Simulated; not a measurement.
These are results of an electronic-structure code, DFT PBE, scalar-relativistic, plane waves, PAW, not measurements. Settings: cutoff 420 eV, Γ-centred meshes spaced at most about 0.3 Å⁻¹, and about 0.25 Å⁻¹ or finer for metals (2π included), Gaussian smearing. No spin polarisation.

Temperature and zero-point effects are left out.

Two forms of BiSe4 were relaxed alike.

A.

```cif
data_structure
_symmetry_space_group_name_H-M 'I4/m'
_symmetry_Int_Tables_number 87
_cell_length_a 8.5172
_cell_length_b 8.5172
_cell_length_c 4.4574
_cell_angle_alpha 90.000
_cell_angle_beta 90.000
_cell_angle_gamma 90.000
_cell_volume 323.35
loop_
_atom_site_label
_atom_site_type_symbol
_atom_site_symmetry_multiplicity
_atom_site_Wyckoff_symbol
_atom_site_fract_x
_atom_site_fract_y
_atom_site_fract_z
_atom_site_occupancy
Bi1 Bi 2 a 0.00000 0.00000 0.00000 1
Se1 Se 8 h 0.19494 0.71376 0.00000 1
```

B.

```cif
data_structure
_symmetry_space_group_name_H-M 'R-3m:H'
_symmetry_Int_Tables_number 166
_cell_length_a 4.1442
_cell_length_b 4.1442
_cell_length_c 57.5919
_cell_angle_alpha 90.000
_cell_angle_beta 90.000
_cell_angle_gamma 120.000
_cell_volume 856.59
loop_
_atom_site_label
_atom_site_type_symbol
_atom_site_symmetry_multiplicity
_atom_site_Wyckoff_symbol
_atom_site_fract_x
_atom_site_fract_y
_atom_site_fract_z
_atom_site_occupancy
Bi1 Bi 6 c 0.33333 0.66667 0.96587 1
Se1 Se 6 c 0.66667 0.33333 0.93831 1
Se2 Se 3 a 0.00000 0.00000 0.00000 1
Se3 Se 6 c 0.00000 0.00000 0.80475 1
Se4 Se 3 b 0.66667 0.33333 0.83333 1
Se5 Se 6 c 0.00000 0.00000 0.88236 1
```

Question: Which would you expect to be lower, and how large is the difference?

Answer: B is lower, by 114 meV/atom. A has space group I4/m (No. 87), 32.3 Å³/atom and no gap on its mesh; B has space group R-3m (No. 166), 28.6 Å³/atom and no gap. Counting Se atoms around Bi (those within 1.25 times the shortest such distance or 1.15 times the sum of covalent radii, 1.27 where that leaves under three), A has Bi 4 and B has Bi 6. A holds Se–Se chains (shortest 2.50 Å); in B the shortest Se–Se distance is 2.67 Å, near bonding range too. In A, around Bi lie 4 Se at 2.95 Å; Se is surrounded by 2 Se at 2.50 Å and 1 Bi at 2.95 Å. In B, around Bi lie 3 Se at 2.87 Å and 3 Se at 3.10 Å; around Se on a site of symmetry 3m lie 3 Bi at 2.87 Å; Se on a site of symmetry -3m has 6 Bi at 3.10 Å; 3 more sites not described. Both come from invented guesses. The lowest form computed isn't among them: it has space group P4/mcc (No. 124), 28.4 Å³/atom and lies 31 meV/atom below the best shown.

Weakly bound directions are ill-defined at this level, which has no dispersion term (R-3m), and this can change margins and order among such cells. These runs have no spin–orbit coupling, which can matter for Bi. In I4/m an odd number of electrons in the primitive cell allows no gap without spin; a larger cell or a magnetic state could open one. Cells relaxed within their symmetry can be saddle points. Some types were kept out of the candidates beforehand, so the set may lack a known form.
